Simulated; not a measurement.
Theory: DFT PBE, scalar-relativistic, plane waves, PAW. Settings: cutoff 420 eV, Γ-centred meshes spaced at most about 0.3 Å⁻¹, and about 0.25 Å⁻¹ or finer for metals (2π included), Gaussian smearing. No spin polarisation in the final relaxations.

Each of these unrelaxed guesses is relaxed in cell and atoms within its symmetry. A guess keeps its type if space group and coordination stay and the shape of the cell changes little (axis ratios within about 15 %, angles within 6°); the volume may change.

1. LaYN2

```
La Y N
1.0
     3.52818    0.00000    0.00000
    -1.76409    3.05549    0.00000
     0.00000    0.00000    6.13026
La Y N
1 1 2
Direct
  0.00000 0.00000 0.50000
  0.00000 0.00000 0.00000
  0.33333 0.66667 0.77024
  0.66667 0.33333 0.22976
```

2. CaTaO

```
Ca Ta O
1.0
     4.21439    0.00000    0.00000
    -2.10720    3.64977    0.00000
     0.00000    0.00000    6.70626
Ca Ta O
2 2 2
Direct
  0.00000 0.00000 0.26328
  0.00000 0.00000 0.73672
  0.66667 0.33333 0.47237
  0.33333 0.66667 0.52763
  0.33333 0.66667 0.94720
  0.66667 0.33333 0.05280
```

3. SiGe2C2

```
Si Ge C
1.0
     2.15560   -2.77297    0.00000
     2.15560    2.77297    0.00000
     0.00000    0.00000    6.39668
Si Ge C
1 2 2
Direct
  0.00000 0.00000 0.50000
  0.00000 0.00000 0.20355
  0.00000 0.00000 0.79645
  0.00000 0.50000 0.00000
  0.50000 0.00000 0.00000
```

4. Ta3N

```
Ta N
1.0
     3.83199    0.00000    0.00000
    -1.91600    3.31860    0.00000
     0.00000    0.00000    4.86029
Ta N
3 1
Cartesian
  0.9044 1.6903 1.8220
  0.0000 3.2567 1.8220
  -0.9044 1.6903 1.8220
  1.9160 1.1062 0.2861
```

5. AlV2N3 (collinear spin from parallel moments)

```
Al V N
1.0
     3.09208    0.00000    0.00000
    -1.54604    2.67782    0.00000
     0.00000    0.00000    8.96223
Al V N
1 2 3
Direct
  0.66667 0.33333 0.50000
  0.66667 0.33333 0.83333
  0.66667 0.33333 0.16667
  0.33333 0.66667 0.00000
  0.33333 0.66667 0.33333
  0.33333 0.66667 0.66667
```

6. LaYN2

```
La Y N
1.0
     4.55351    0.00000    0.00000
     0.00000    4.55351    0.00000
     0.00000    0.00000    3.21998
La Y N
1 1 2
Direct
  0.00000 0.00000 0.00000
  0.50000 0.50000 0.00000
  0.00000 0.50000 0.50000
  0.50000 0.00000 0.50000
```

Task: Which keep their type?

Result: Guesses 1, 5 and 6 keep their type.

```csv
guess,kept,start group,end group,V start (Å³/atom),V end,"b/a and c/a, end over start",nearest neighbours start,nearest neighbours end
1,yes,P-3m1,P-3m1,16.5,16.8,"1.00, 1.02","La 6, N 6, Y 6","La 6, N 6, Y 6"
2,no,P-3m1,P-3m1,17.2,20.4,"1.00, 2.09","Ca 13, O 7, Ta 7","Ca 3, O 4, Ta 1"
3,no,Cmmm,Cmmm,15.3,18.4,"1.64, 3.41","C 6, Ge 1, Si 2","C 2, Ge 3, Si 4"
4,no,P3m1,P-6m2,15.5,19.5,-,"N 3, Ta 5","N 6, Ta 2"
5,yes,P-6m2,P-6m2,12.4,8.7,"1.00, 0.97","Al 6, N 6, V 6","Al 6, N 6, V 6"
6,yes,P4/mmm,P4/mmm,16.7,14.8,"1.00, 1.00","La 8, N 8, Y 8","La 8, N 8, Y 8"
```

Neighbours count within 15 % of an atom's shortest distance; end groups are read at 0.02 Å (0.05 Å in metals).

No dispersion correction is applied, so the spacing and binding between layers, chains or molecules are poorly described (SiGe2C2 Cmmm). Spin–orbit coupling, which can matter for Ta, is left out. Trial moments died out on the coarse mesh in AlV2N3 P-6m2; another magnetic start might hold. Cells relaxed within their symmetry can be saddle points.

Wall-clock times, where recorded: PBE single point (6 atoms), 6.9 s; PBE cell relaxation (6 runs, 4 to 6 atoms), 12 s to 1.9 min each. They ran on one thread of various AMD EPYC and Intel Xeon processors. Launch command: `dft run input.yaml --threads 1 --pin off --max-ram 2560MiB --backend cpu --events-out ev --progress --plain --runs-dir out`. The times give a sense of scale, and aren't a controlled comparison. The hosts were shared with other jobs. The program was a development build.
